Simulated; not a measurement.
## Structures of NaSc3: which is lowest?

Plane-wave DFT with scalar-relativistic PAW potentials, cutoff 420 eV, Γ-centred meshes chosen by cell and gap, Gaussian smearing with energies taken to zero width. Every cell was relaxed (cell and atoms) in a run of its own, within the symmetry of its start. Functional: PBE.

Relaxed structures (starts from databases or built by putting these elements on another compound's sites):
A. Pm-3m, 4 atoms in the computed cell, a = 4.710 Å; sites (symmetry × multiplicity) Na m-3m × 1, Sc 4/mm.m × 3; start: built
B. Pm-3n, 8 atoms in the computed cell, a = 5.934 Å; sites (symmetry × multiplicity) Na m-3. × 2, Sc -4m.2 × 6; start: built
C. I4/mmm, 4 atoms in the computed cell, a = 4.535 Å, c = 10.125 Å; sites (symmetry × multiplicity) Na 4/mmm × 2, Sc -4m2 × 4 + 4/mmm × 2; start: built

**Question.** Rank them by energy. Could pressure change the order?

**Answer.**
| structure | group | E − E(lowest) (meV/atom) | V (Å³/atom) | gap on mesh (eV) |
| --- | --- | --- | --- | --- |
| C | I4/mmm | 0.0 | 26.03 | 0.00 |
| B | Pm-3n | 15.2 | 26.12 | 0.00 |
| A | Pm-3m | 19.2 | 26.12 | 0.00 |

C is lowest, 15 meV/atom under B. The lowest is also the densest of these, so pressure wouldn't bring one of the others in at first order. Other structures may lie lower than all of these, and vibrations aren't counted.

Run times: 3 timed runs behind this (PBE cell relaxation; inputs of 4 to 8 atoms) took 22 to 83 s of wall time each, on one thread of Intel Xeon 6975P-C (Granite Rapids) or Intel Xeon Platinum 8488C (Sapphire Rapids). Launch command: `dft run input.yaml --threads 1 --pin off --max-ram 2560MiB --backend cpu --events-out ev --progress --plain --runs-dir out`. The hosts were shared, and the program was a development build.
